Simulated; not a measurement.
A relaxed cell of ZnCd3O4 is given with its symmetry left out. The cell was found from a structure generator's guess, not taken from experiment.

Theory: DFT PBE, scalar-relativistic, plane waves, PAW. Cutoff 420 eV, Γ-centred mesh, Gaussian smearing, no spin polarisation.

```cif
data_structure
_symmetry_space_group_name_H-M 'P 1'
_symmetry_Int_Tables_number 1
_cell_length_a 3.3253
_cell_length_b 3.3253
_cell_length_c 9.2688
_cell_angle_alpha 90.000
_cell_angle_beta 90.000
_cell_angle_gamma 90.000
_cell_volume 102.49
loop_
_atom_site_label
_atom_site_type_symbol
_atom_site_fract_x
_atom_site_fract_y
_atom_site_fract_z
_atom_site_occupancy
Zn1 Zn 0.50000 0.50000 0.00000 1
Cd1 Cd 0.00000 0.00000 0.75847 1
Cd2 Cd 0.00000 0.00000 0.24153 1
Cd3 Cd 0.50000 0.50000 0.50000 1
O1 O 0.00000 0.00000 0.00000 1
O2 O 0.50000 0.50000 0.23188 1
O3 O 0.00000 0.00000 0.50000 1
O4 O 0.50000 0.50000 0.76812 1
```

Energies over the elements count from the elements' standard structures at the same level (O₂ as a molecule), with no fitted energy shifts.

**Question.** What space group does it have?

**Answer.** P4/mmm (No. 123), with Zn and Cd ordered on rock salt sites. Conventional cell: a = 3.325 Å, c = 9.269 Å. Zn has 2 O at 2.15 Å and 4 O at 2.35 Å; Cd on a site of symmetry 4mm has 6 O at 2.24–2.40 Å; around Cd on a site of symmetry 4/mmm lie 6 O at 2.35–2.49 Å; around O on a site of symmetry 4/mmm lie 2 Cd at 2.24 Å and 4 Zn at 2.35 Å; 2 more sites not described.

**Question.** How far does it lie from the elements in energy?

**Answer.** −1.03 eV/atom.

**Question.** Is it a metal?

**Answer.** Yes, bands cross the Fermi level on the 12×12×4 mesh, though with few states there, as in a semimetal.

The last run used a 12×12×4 mesh (in the run's order of axes) for its 8-atom cell and Gaussian smearing of 0.10 eV. The zero gap may come from the functional, which often closes small gaps. A structure relaxed within its symmetry needn't be a true minimum. Another cell of ZnCd3O4 relaxed alike, in P-43m, lies 59 meV/atom lower, so this cell isn't the stable form at this level.

Wall-clock times with 8 atoms in the input, where recorded: PBE single point (3 runs), 16 to 73 s each; PBE cell relaxation (3 runs), 2.1 to 3.2 min each. They ran on one thread of Intel Xeon at 2.5 GHz (Skylake/Cascade Lake). Launch command: `dft run input.yaml --threads 1 --pin off --max-ram 2560MiB --backend cpu --events-out ev --progress --plain --runs-dir out`. This isn't a like-for-like benchmark. The hosts were shared with other jobs. The program was a development build.
